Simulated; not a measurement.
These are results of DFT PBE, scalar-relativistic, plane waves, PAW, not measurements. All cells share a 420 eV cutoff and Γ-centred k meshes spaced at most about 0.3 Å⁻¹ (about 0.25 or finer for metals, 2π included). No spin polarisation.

Temperature and zero-point effects are left out.

Two forms of GaP₂ were relaxed alike.

A.

```
Ga P
1.0
     1.91845    1.10762   10.00778
    -1.91845    1.10762   10.00778
     0.00000   -2.21524   10.00778
Ga P
2 4
Direct
  0.26423 0.26423 0.26423
  0.73577 0.73577 0.73577
  0.18119 0.18119 0.18119
  0.81881 0.81881 0.81881
  0.61966 0.61966 0.61966
  0.38034 0.38034 0.38034
```

B.

```
Ga P
1.0
     4.96015    0.00000    0.00000
     0.00000    6.12563    0.00000
     0.00000    0.00000    3.64092
Ga P
2 4
Direct
  0.50000 0.00000 0.50000
  0.00000 0.50000 0.00000
  0.16578 0.10692 0.00000
  0.83422 0.89308 0.00000
  0.66578 0.39308 0.50000
  0.33422 0.60692 0.50000
```

**Question.** Which would you expect to be lower, and how large is the difference?

**Answer.** B is lower, by 73 meV/atom. A has space group R-3m (No. 166), 21.3 Å³/atom and no gap on its mesh; B has the marcasite type, space group Pnnm (No. 58), 18.4 Å³/atom and no gap. Counting P atoms around Ga (those within 1.25 times the shortest such distance or 1.15 times the sum of covalent radii, 1.27 where that leaves under three), A has Ga 4 and B has Ga 6. A holds P–P nets (shortest 2.38 Å); B holds P–P pairs (shortest 2.10 Å). In A, around Ga lie 3 P at 2.31 Å and 1 P at 2.49 Å; P on its first site has 3 P at 2.38 Å and 1 Ga at 2.49 Å; P on its second site has 3 Ga at 2.31 Å. In B, Ga is surrounded by 6 P at 2.54–2.55 Å; P has 1 P at 2.10 Å and 3 Ga at 2.54–2.55 Å. Both come from invented guesses.

No dispersion correction is applied, so the spacing and binding between layers, chains or molecules are poorly described (R-3m), and this can change margins and order among such cells. Cells relaxed within their symmetry can be saddle points.
